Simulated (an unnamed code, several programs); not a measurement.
An ordered 4-atom cell of Mg₂SO on the zincblende lattice (R3m), relaxed with r2SCAN in the unnamed code (plane waves, PAW): the symmetry is R3m (No. 160, trigonal); conventional cell a = 3.594 Å, c = 18.089 Å, 16.86 Å³ an atom. O is surrounded by 4 Mg at 1.96–2.15 Å; S is surrounded by 4 Mg at 2.34–2.43 Å; Mg is surrounded by 3 O at 2.15 Å and 1 S at 2.43 Å; Mg is surrounded by 1 O at 1.96 Å and 3 S at 2.34 Å. The cell was then scaled with its shape and fractional coordinates held, which makes it stiffer than a relaxed compression. The cell comes from a prototype generator: it can be a known phase or a hypothetical one. Spin polarisation is off.

```csv
V (Å³/atom),E (meV/atom)
15.853,17.40
16.359,4.13
16.865,0.00
17.877,14.21
```

Question: Pass a cubic E = c₀ + c₁u + c₂u² + c₃u³, with u = V − 16.738 Å³, through these points.

Answer: c₀ = 0.25, c₁ = -3.943, c₂ = 16.039, c₃ = -1.5920 (meV and Å³).

Question: Where is the minimum, and what bulk modulus follows?

Answer: dE/du = 0 at u = +0.125, so V₀ = 16.86 Å³. B = V₀ d²E/dV² = 16.86 × (2c₂ + 6c₃u) = 16.86 × 30.882 = 521 meV/Å³, and 1 meV/Å³ is 0.16022 GPa: 83 GPa. A third-order Birch-Murnaghan fit to all five points gives 16.87 Å³ and 83 GPa.

Question: Predict the energy and the pressure at the withheld volume, 17.371 Å³.

Answer: With u = +0.633: E ≈ 3.78 meV and P = −dE/dV ≈ -2.32 GPa. The run gives 3.72 meV and, from its stress, -2.30 GPa.

Timing: 5 of the runs behind this (r2SCAN single point; inputs of 4 atoms) took 10 to 11 s of wall time each (median 10 s), on 2 threads of Arm Neoverse V1. Launch command: `dft run input.yaml --threads 2 --pin off --max-ram 2764MiB --backend cpu --events-out ev --progress --plain --runs-dir out`. The hosts were shared, and the unnamed code was a development build.
